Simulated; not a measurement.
Input for the program (plane-wave DFT, PAW):

```yaml
crystal:
  lattice:
    - [7.1949024962, 0.0, 0.0]
    - [-3.5974512481, 6.2309683394, 0.0]
    - [0.0, 0.0, 27.5589666103]
  atoms:
    - { symbol: F, position: [0.4340202378, -0.1292146988, 0.7070705987] }
    - { symbol: C, position: [0.3614720648, -0.16073546, 0.6611770813] }
    - { symbol: F, position: [0.5119087145, 0.0055736344, 0.6337911011] }
    - { symbol: F, position: [0.178898888, -0.1515779826, 0.6597971805] }
    - { symbol: H, position: [0.3360765783, -0.3128385087, 0.6461434654] }
basis:
  ecutwfc: 420
kpoints:
  mp_grid: { grid: [3, 3, 1] }
hamiltonian:
  xc: pbe
  dispersion: d3bj
scf:
  occupations: { method: gaussian, width: 0.05 }
output:
  forces: true
  eigenvalues: true
  write_density: true
  volumetric_format: npy
efield:
  axis: 3
  dipole_correction: true
  ramp_width: 0.04
```

Run as
```bash
dft run input.yaml --threads 8 --pin off --max-ram 20480MiB --backend cpu --events-out ev --progress --plain --runs-dir out
```

Level of theory: DFT PBE+D3(BJ), scalar-relativistic, plane waves, PAW.

Part of what the program printed, abridged:

```
Pseudopotentials: kind: paw
Pseudopotential: F, paw, valence charge 7, recommended cutoff 420 eV (normal)
Pseudopotential: C, paw, valence charge 4, recommended cutoff 420 eV (normal)
Pseudopotential: H, paw, valence charge 1, recommended cutoff 420 eV (normal)
Functional definition: PBE
Crystal: 5 atoms, lattice volume = 1235.502 Å³
Basis set: ecut = 420 eV, 24009 PW (Γ), exchange–correlation on 100×100×384 points (8 copies of the dense FFT grid, shifted against one another)
Bands: 18, of which v1, the nominal top of the filled ones, is band 13 counted from 1 (12 counted from 0)
Symmetry: 1 space group operations
Space group: P1 (ITA 1), of the structure as read, at distance tolerance 1.1e-4 Å
k-points: 5 of 9 (time reversal used)
Initial density: superposition of atomic densities (neutral atoms: chi_scale 0, normalization atom), corrected by the library's trained network
Initial wavefunctions: pseudopotential atomic-orbital guess
Functional: x = pbe(κ = 0.804, μ = 0.21951497), c = pbe(β = 0.06672455)
SCF iter   1: F=—  HF=-2690.840441 eV  |F-HF|=—  |Δ(HF+E_count)|=         —  Δρ=1.39e-3  dr2=2.59e-2  ethr=1.77e-3  p=-0.051 e·Å  D=-7.53e-3 V/Å  ΔV_dip=0.21 eV  dr2_dipole=1.19e-4  V_vac-E_F(+/−)=5.62/5.42 eV  ⟨swp⟩=8.2  Hψ=625  notcnv=0
efield: sawtooth ramp at fractional position 0.1504 (placed from the atoms, in the widest stretch of the axis that holds none; the zero of the levels goes with the place), width 0.0400; the density the first Hamiltonian is built on has a dipole p = -0.051 e·Å; the dipole correction subtracts the counter field D = -7.53e-3 V/Å, which shifts the + side's vacuum level by +0.21 eV against the − side's; the planar-averaged density in the ramp window peaks in size at 8.6e-7 e/Å³
SCF iter   2: F=—  HF=-2690.835389 eV  |F-HF|=—  |Δ(HF+E_count)|=   5.05e-3  Δρ=7.68e-4  dr2=3.85e-3  ethr=9.97e-5  p=-0.071 e·Å  D=-1.04e-2 V/Å  ΔV_dip=0.29 eV  dr2_dipole=2.02e-5  V_vac-E_F(+/−)=5.54/5.25 eV  ⟨swp⟩=2.2  Hψ=202  notcnv=0  defer=5
SCF iter   3: F=—  HF=-2690.835687 eV  |F-HF|=—  |Δ(HF+E_count)|=   2.98e-4  Δρ=2.44e-4  dr2=6.79e-4  ethr=1.48e-5  p=-0.078 e·Å  D=-1.15e-2 V/Å  ΔV_dip=0.32 eV  dr2_dipole=3.81e-6  V_vac-E_F(+/−)=5.53/5.22 eV  ⟨swp⟩=2.0  Hψ=153  notcnv=0  defer=5
SCF iter   4: F=—  HF=-2690.836326 eV  |F-HF|=—  |Δ(HF+E_count)|=   6.39e-4  Δρ=9.62e-5  dr2=1.55e-4  ethr=2.61e-6  p=-0.082 e·Å  D=-1.20e-2 V/Å  ΔV_dip=0.33 eV  dr2_dipole=1.23e-6  V_vac-E_F(+/−)=5.52/5.19 eV  ⟨swp⟩=2.2  Hψ=156  notcnv=0  defer=5
SCF iter   5: F=—  HF=-2690.836583 eV  |F-HF|=—  |Δ(HF+E_count)|=   2.57e-4  Δρ=2.37e-5  dr2=8.81e-6  ethr=5.95e-7  p=-0.084 e·Å  D=-1.24e-2 V/Å  ΔV_dip=0.34 eV  dr2_dipole=4.15e-8  V_vac-E_F(+/−)=5.50/5.16 eV  ⟨swp⟩=2.0  Hψ=153  notcnv=0  defer=5
SCF iter   6: F=—  HF=-2690.836665 eV  |F-HF|=—  |Δ(HF+E_count)|=   8.29e-5  Δρ=1.16e-5  dr2=1.09e-6  ethr=3.39e-8  p=-0.085 e·Å  D=-1.24e-2 V/Å  ΔV_dip=0.34 eV  dr2_dipole=6.95e-9  V_vac-E_F(+/−)=5.50/5.15 eV  ⟨swp⟩=2.0  Hψ=152  notcnv=0  defer=5
SCF iter   7: F=-2690.836667 eV  HF=-2690.836667 eV  |F-HF|=5.00e-8  |Δ(HF+E_count)|=   1.69e-6  Δρ=2.09e-6  dr2=2.69e-8  ethr=3.85e-10  p=-0.085 e·Å  D=-1.25e-2 V/Å  ΔV_dip=0.34 eV  dr2_dipole=1.18e-11  V_vac-E_F(+/−)=5.49/5.15 eV  ⟨swp⟩=14.8  Hψ=641  notcnv=0
SCF 1 converged in 7 iterations: F = -2690.836667 eV  dr2 = 2.69e-8
SCF converged after 7 iterations
Free energy (F): -2690.836667 eV
Harris-Foulkes:  -2690.836667 eV  (|F-HF|=5.00e-8)
Internal energy: -2690.836667 eV  (E = F + TS)
E sigma→0 (E₀):  -2690.836667 eV
Fermi energy:    -4.991584 eV
Dipole field:    D = -0.012456 V/Å  (p = -0.085045 e·Å, saw-weighted, corrected)
Work function:   Φ+ = 5.4943 eV   Φ− = 5.1510 eV
Levels:          The Fermi level and band energies are counted from a zero that moves with the ramp; work functions are not
--- Per-component energies (eV) ---
  E_band       = -432.489404
  E_kinetic    = 718.469624
  E_local      = -9203.951677  (includes V_loc(G=0)·N_el)
  E_nonlocal   = 247.577130
  E_hartree    = 4191.845045
  E_xc         = -293.009500
  E_vxc        = -373.502001  (∫ρ·V_xc dr)
  E_paw        = -700.665516  (= ΣΔE_a)
  E_vpaw       = -204.732621  (= ΣTr[D̂ρ^β])
  E_aug_tail   = 0.004770  (compensation charges beyond the density's cutoff)
  E_efield     = 0.000530  (sawtooth field / dipole correction)
  E_vefield    = -0.045535  (∫n·V_field dr)
  E_ewald      = 2348.939858
  E_disp       = -0.046931  (pairwise vdW)
  E_smearing   =  0.000000  (= −TS)
--- Forces (eV/Å), atoms counted from 1 ---
  atom   1  F     -0.01423038    -0.16203833     0.04355041
  atom   2  C      0.14062593     0.66864173    -0.36221695
  atom   3  F     -0.14156480    -0.32225137     0.16597165
  atom   4  F      0.00011550    -0.07297333     0.03843539
  atom   5  H      0.01502837    -0.11136729     0.11433954
--- Band table (eV; the first three rows and the last of 5) ---
  k-point 0: bands = ["-32.8355", "-30.7371", "-30.4705", "-17.6815", "-14.6339", "-14.4353", "-14.3323", "-11.0274", "-11.0207", "-10.1624", "-10.0490", "-9.5256", "-9.3339", "-0.6529", "0.1139", "0.3273", "0.7546", "0.8491"]
  k-point 1: bands = ["-32.8355", "-30.7372", "-30.4706", "-17.6816", "-14.6344", "-14.4353", "-14.3322", "-11.0274", "-11.0205", "-10.1628", "-10.0490", "-9.5258", "-9.3307", "-0.3313", "0.5038", "0.7195", "0.8134", "1.1575"]
  k-point 2: bands = ["-32.8355", "-30.7372", "-30.4706", "-17.6815", "-14.6336", "-14.4347", "-14.3322", "-11.0285", "-11.0211", "-10.1637", "-10.0490", "-9.5254", "-9.3336", "-0.2896", "0.4964", "0.6720", "0.7473", "1.1535"]
  k-point 4: bands = ["-32.8355", "-30.7372", "-30.4706", "-17.6816", "-14.6338", "-14.4347", "-14.3324", "-11.0285", "-11.0215", "-10.1634", "-10.0493", "-9.5252", "-9.3310", "-0.3172", "0.4813", "0.7275", "0.8096", "1.1531"]
```

The calculation finished and met its thresholds.

The run took 2.3 s on 8 threads of Arm Neoverse V2, with other jobs on the host, peak memory 1.3 GiB.